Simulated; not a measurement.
Runs of the program on CuO. Symmetry: P4/nmm, No. 129, tetragonal system. Conventional cell: a = 3.175 Å, b = 3.175 Å, c = 4.650 Å, α = 90.00°, β = 90.00°, γ = 90.00°. Cu (site symmetry -4m2) is surrounded by 4 O at 2.02 Å and 4 Cu at 2.25 Å. O (site symmetry 4mm) has 4 Cu at 2.02 Å as nearest neighbours. The cell was built by a generator and needn't be a form met in nature.

| task | level | potentials or basis | U | cell | k mesh | cutoff (eV) | points for each segment of the path | hubbard projectors | double counting | mesh quality | gap on the mesh (eV) | pressure (GPa) | relaxed volume (Å³/atom) | largest force (eV/Å) |
| --- | --- | --- | --- | --- | --- | --- | --- | --- | --- | --- | --- | --- | --- | --- |
| relaxation of cell and atoms | r2SCAN | built-in PAW | - | relaxed | 8 × 8 × 6 | 500 | - | - | - | not flagged | none | 0.0 | 12.16 | - |
| band structure | r2SCAN+U | built-in PAW | Cu d U = 5.3 eV | as given | 8 × 8 × 6 | 500 | 14 | ortho-atomic (the default) | fll (the default) | not flagged | none | 12.6 | - | 0.81 |
| single point | PBE | built-in PAW | - | as given | 8 × 8 × 6 | 300 | - | - | - | not flagged | none | 16.0 | - | 1.03 |
| band structure | RPBE | built-in PAW | - | as given | 8 × 8 × 6 | 420 | 14 | - | - | not flagged | none | 21.5 | - | (b) |
| band structure | PBE | built-in PAW | - | as given | 8 × 8 × 6 | 420 | 14 | - | - | not flagged | none | 16.8 | - | 0.90 |
| band structure | PBE+U | built-in PAW | Cu d U = 5.3 eV | as given | 8 × 8 × 6 | 420 | 14 | ortho-atomic (the default) | fll (the default) | not flagged | none | 19.0 | - | 0.29 |
| single point | PBE | built-in PAW | - | as given | 11 × 11 × 8 | 420 | - | - | - | not flagged | none | 16.8 | - | 0.90 |
| relaxation of cell and atoms | LDA | built-in PAW | - | relaxed | 8 × 8 × 6 | 420 | - | - | - | not flagged | none | 0.0 | 11.07 | - |
| single point | PBE | built-in PAW | - | as given | 3 × 3 × 2 | 420 | - | - | - | coarse | none | (a) | - | 1.01 |
| phonons | PBE | built-in PAW | - | as given | 7 × 7 × 5 | 420 | - | - | - | not flagged | none | - | - | - |

Alike in all rows: no spin polarisation; smearing fermi-dirac 0.05 eV.

Fill in the values left out.

(a) 16.7; (b) 0.68.

Caveats: some runs use coarse meshes; the run has no spin polarisation; semilocal functionals often make such compounds metallic where correlation or magnetic order opens a gap, which also shifts bond lengths (some runs); so large a pressure means that the cell lies far from this level's equilibrium, or that cutoff or potentials fall short (some runs); the PAW data sets come from PBE, with cores solved anew for the run's functional, which leaves a small shift of forces and pressure (some runs); the plane-wave basis is chosen anew once the cell has moved, so the energies of steps on either side of that aren't comparable (some runs); U without spin polarisation on a metal has little footing (some runs); forces of over 1 eV/Å show positions far from the minimum, so gaps and moduli don't describe the material at rest (some runs).

A gap of «none» marks a metal or a gap under the smearing width.

Time and hardware: 10 timed runs behind this took 0.59 to 91 s of wall time each (median 6.7 s), on 2 threads of Arm Neoverse V1 or Arm Neoverse V2. For example: PBE single point (3 runs), 0.59 to 3.3 s each; RPBE band structure, 5 s; PBE+U band structure, 8 s; r2SCAN+U band structure, 13 s; LDA cell relaxation, 68 s; r2SCAN cell relaxation, 91 s. Launch command: `dft run input.yaml --threads 2 --pin off --max-ram 5632MiB --backend cpu --events-out ev --progress --plain --runs-dir out`. The times give a sense of scale, and aren't a controlled comparison. The hosts were shared, and the program was a development build.
